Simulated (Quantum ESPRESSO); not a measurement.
Runs of Quantum ESPRESSO 7.5 on PtS. Symmetry: P6_3/mmc, No. 194, hexagonal system. Conventional cell: a = 3.956 Å, b = 3.956 Å, c = 5.513 Å, α = 90.00°, β = 90.00°, γ = 120.00°. Pt (site symmetry -3m) has 6 S at 2.67 Å and 2 Pt at 2.76 Å as nearest neighbours. S (site symmetry -6m2) is surrounded by 6 Pt at 2.67 Å. The cell comes from a database or a generator and needn't be the stable form of this composition.

```csv
level,U,gap on the mesh (eV),pressure (GPa),moment (μB)
PBEsol+U,Pt d U = 1 eV,none,-16.9,0.00
PBEsol+U,Pt d U = 4 eV,none,-17.7,0.00
PBEsol+U,Pt d U = 8 eV,none,-18.0,0.00
PBEsol+U,Pt d U = 2 eV,none,(b),0.00
PBEsol,-,none,(a),0.00
PBEsol+U,Pt d U = 6 eV,none,-18.0,0.00
PBEsol+U,Pt d U = 3 eV,none,-17.5,0.00
PBEsol+U,Pt d U = 5 eV,none,-17.9,0.00
```

Alike in all rows: task single point; potentials or basis PseudoDojo 0.4.1 SR PBEsol standard; spin collinear, antiferromagnetic start; cell as given; k mesh 6 × 6 × 4; cutoff (eV) 1143; smearing gaussian 0.05 eV.

Task: Estimate the missing entries.

Result: (a) -16.6; (b) -17.3.

A k mesh can miss the band edges, and the runs leave out spin-orbit coupling on Pt.

A gap of «none» marks a metal or a gap under the smearing width.

Wall-clock times with 4 atoms in the input: PBEsol single point, 4.9 min; PBEsol+U single point (7 runs), 4.6 to 6 min each. They ran on 2 MPI ranks of Intel Xeon at 2.5 GHz (Skylake/Cascade Lake). Each time covers all that its run computed. The hosts were shared, so the times are rough.
